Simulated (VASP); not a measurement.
# GaN: transport in the constant relaxation-time approximation

GaN, P6_3mc (no. 186), 4 atoms in the cell. LDA, Boltzmann transport, constant relaxation time; PAW potentials Ga_d, N (LDA set).

Dense mesh (KPOINTS_ELPH): 31 × 31 × 17.

## Input

INCAR:
```
SYSTEM = GaN
PREC = Accurate
ENCUT = 640
EDIFF = 1E-8
LREAL = .False.
LASPH = .True.
LWAVE = .False.
LCHARG = .False.
ALGO = Normal
NELM = 100
ISMEAR = 0
SIGMA = 0.01
EFERMI = MIDGAP
GGA = CA
ELPH_MODE = TRANSPORT
ELPH_SCATTERING_APPROX = CRTA
TRANSPORT_RELAXATION_TIME = 1E-14
ELPH_ISMEAR = -24
ELPH_SELFEN_TEMPS = 150 300 450 600
ELPH_SELFEN_CARRIER_DEN = -5e19 -5e18 5e18 5e19
TRANSPORT_NEDOS = 5001
ELPH_FERMI_NEDOS = 5001
KPAR = 4
ELPH_NBANDS = 34
```

KPOINTS:
```
Automatic mesh
0
Gamma
  13 13 7
  0 0 0
```

KPOINTS_ELPH:
```
Automatic mesh
0
Gamma
  31 31 17
  0 0 0
```

POSCAR:
```
GaN
1.0
    3.1800000000      0.0000000000      0.0000000000
   -1.5900000000      2.7539607840      0.0000000000
    0.0000000000      0.0000000000      5.1660000000
Ga N
2 2
Direct
    0.6666666667      0.3333333333      0.5000000000
    0.3333333333      0.6666666667      0.0000000000
    0.6666666667      0.3333333333      0.8750000000
    0.3333333333      0.6666666667      0.3750000000
```

Commands:
```
cat potpaw_LDA.64/Ga_d/POTCAR potpaw_LDA.64/N/POTCAR > POTCAR
mpirun -np 4 vasp_std > vasp.out
```

## Result

- Electron mobility at 300 K (cm^2/(V s)): 127
- Hole mobility at 300 K (cm^2/(V s)): 12
- Electrons less holes for that mobility (10^18 cm^-3): 5.00
- Holes less electrons for that mobility (10^18 cm^-3): 5.00
- Seebeck coefficient under electron doping at 300 K (uV/K): -139
- Seebeck coefficient under hole doping at 300 K (uV/K): 475

Transport by carrier density, chemical potential or approximation:

| approximation | T (K) | electrons less holes (cm^-3) | conductivity (S/m) | mobility (cm^2/(V s)) | Seebeck (uV/K) |
|---|---|---|---|---|---|
| CRTA | 300 | -5.00e+19 | 9.99e+03 | 12.5 | 280.6 |
| CRTA | 300 | -5.00e+18 | 991 | 12.4 | 475.1 |
| CRTA | 300 | 5.00e+18 | 1.01e+04 | 127 | -138.5 |
| CRTA | 300 | 5.00e+19 | 6.36e+04 | 79.5 | -44.0 |

Limits: Conductivity, mobility and heat conductivity scale with the typed relaxation time, here the same at all temperatures, so the change of scattering with temperature is missing; mobilities and Seebeck coefficients hold at a net 5e+18 electrons or 5e+18 holes per cm3, the lowest densities typed.

VASP 6.6.1 took 615 s on 4 cores (Intel Xeon Platinum 8375C @ 2.90GHz (Ice Lake)), a shared host.
